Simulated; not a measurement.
Theory: DFT PBE, scalar-relativistic, plane waves, PAW. The final run on the 8-atom cell used 420 eV, a Γ-centred 8×8×8 mesh, 0.02 eV smearing and no spin polarisation.

The zero of energy is the elements' standard structures at the same level (N₂ as a molecule); no fitted shifts are applied.

Question: Give a relaxed trial structure of a tetragonal semiconductor made of Al, Ga and N, with a gap near 2.7 eV, a formation energy near −0.89 eV/atom and a density near 4.62 g/cm³, in a cell of 8 atoms.

Answer: AlGaN₂, space group I-42d (No. 122). Al has 4 N at 1.90 Å; Ga has 4 N at 1.97 Å; N has 2 Al at 1.90 Å and 2 Ga at 1.97 Å.

```
CELL_PARAMETERS angstrom
-2.23630 2.23630 4.47735
2.23630 -2.23630 4.47735
2.23630 2.23630 -4.47735
ATOMIC_POSITIONS crystal
Al 0.00000 0.00000 0.00000
Al 0.75000 0.25000 0.50000
Ga 0.25000 0.75000 0.50000
Ga 0.50000 0.50000 0.00000
N 0.37500 0.88849 0.01349
N 0.87500 0.36151 0.98651
N 0.63849 0.62500 0.51349
N 0.11151 0.12500 0.48651
```

- Volume per atom: 11.20 Å³
- Density: 4.62 g/cm³
- Energy over the elements: −0.892 eV/atom
- Gap on the 8×8×8 mesh of the 8-atom cell: 2.71 eV

The cell was found from a proposed guess, not taken from experiment. Other answers may fit too; this one was computed.

Kohn–Sham gaps at this level usually fall short of measured ones. Symmetry constrained the relaxation, so the result can be a saddle point.

Run times: of two of the runs behind this (PBE cell relaxation; inputs of 8 atoms), the shorter took 30 s of wall time and the longer 85 s, on one thread of Intel Xeon at 2.5 GHz (Skylake/Cascade Lake). Launch command: `dft run input.yaml --threads 1 --pin off --max-ram 2560MiB --backend cpu --events-out ev --progress --plain --runs-dir out`. The hosts were shared, and the program was a development build.
